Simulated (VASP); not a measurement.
Write the native input for VASP 6.6.1 that does the following.

```
Task                   : single point
Functional             : PBEsol
Dispersion             : D4
Potentials or basis    : VASP PAW PBE potentials, release 64 (S, Mo_sv)
Cutoff                 : 520 eV
k mesh                 : 12 × 12 × 1
Occupations            : gaussian, width 0.04 eV
Spin                   : no spin polarisation
Dipole correction      : yes
Further INCAR settings : ALGO = Normal; EDIFF = 1e-06; NBANDS = 20
```

The structure of MoS2 lies in POSCAR:

```
MoS2
1.0
    3.1809039431      0.0000000000      0.0000000000
   -1.5904519716      2.7547436217      0.0000000000
    0.0000000000      0.0000000000     25.9000000000
S Mo
2 1
Direct
    0.6666666667      0.3333333333      0.2874310535
    0.6666666667      0.3333333333      0.4064925510
    0.3333333333      0.6666666667      0.3469787243
```

The cell was built by a generator and needn't be a form met in nature.

One way to write it, as run:

INCAR

```
SYSTEM = MoS2
PREC = Accurate
ENCUT = 520
EDIFF = 1E-6
ISMEAR = 0
SIGMA = 0.04
LREAL = .FALSE.
LASPH = .TRUE.
NELM = 100
ALGO = Normal
ISIF = 2
LWAVE = .FALSE.
LCHARG = .FALSE.
LDIPOL = .TRUE.
IDIPOL = 3
DIPOL = 0.5 0.5 0.347
GGA = PS
IVDW = 13
NBANDS = 20
```

KPOINTS

```
Automatic mesh
0
G
  12 12 1
  0 0 0
```

Potentials or basis: VASP PAW PBE potentials, release 64 (S, Mo_sv).

The run is started by

```console
$ cat potpaw_PBE.64/S/POTCAR potpaw_PBE.64/Mo_sv/POTCAR > POTCAR
$ mpirun -np 1 vasp_std > vasp.out
```

Results of the run:

* Largest force: 0.014 eV/Å
* Band gap on the k mesh: 1.55 eV, indirect (least direct gap 1.66 eV)
* Dispersion energy per atom: -0.166 eV

Caveat: the PAW data sets were made with another functional, which shifts forces and pressure a little.

Run time: 83 s on 1 thread of Intel(R) Xeon(R) Platinum 8559C (Emerald Rapids), with other jobs on the host, peak memory 0.34 GiB.
